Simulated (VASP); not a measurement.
**CsBr (zincblende): one LDA single-point calculation in two programs**

```yaml
crystal:
  lattice:
    - [0.00000, 4.09177, 4.09177]
    - [4.09177, 0.00000, 4.09177]
    - [4.09177, 4.09177, 0.00000]
  atoms:
    - { symbol: Cs, position: [0.00000, 0.00000, 0.00000] }
    - { symbol: Br, position: [0.25000, 0.25000, 0.25000] }
```

Datasets and cutoffs are each program's own. VASP's cell holds 16 valence electrons and the unnamed code's 16. LDA means the Perdew–Zunger form with relativistic exchange in VASP and the Perdew–Wang form in the unnamed code. The unnamed code's stress includes a Pulay correction; VASP's doesn't.

Cutoffs: 520 eV in VASP, 420 eV in the unnamed code. k meshes: 6×6×6 and 6×6×6.

```
                               VASP   unnamed
gap between bands v and c   3.75 eV   3.75 eV
         least direct gap   3.95 eV   3.94 eV
                 pressure  -0.9 GPa  -0.9 GPa
```

Band v is the last that the valence electrons fill when counted band by band, and c is the next. Levels in eV from the top of v, the unnamed code:

```csv
point,v−1,v,c,c+1
Γ,-0.19,-0.19,3.75,6.99
X,0.00,0.00,5.41,5.81
W,-0.11,0.00,5.44,5.82
K,-0.05,-0.03,5.42,5.93
L,-0.11,-0.11,5.59,5.97
```

VASP:

| point | v−1 | v | c | c+1 |
| --- | --- | --- | --- | --- |
| Γ | -0.20 | -0.20 | 3.75 | 6.98 |
| X | 0.00 | 0.00 | 5.41 | 5.81 |
| W | -0.11 | 0.00 | 5.43 | 5.81 |
| K | -0.05 | -0.03 | 5.42 | 5.93 |
| L | -0.11 | -0.11 | 5.59 | 5.98 |

Timing: the LDA single point behind this (2 atoms in its input) took 50 s on one MPI rank of Intel Xeon Platinum 8488C. Launch command: `mpirun -np 1 vasp_std`. The host was shared, so the time is rough.
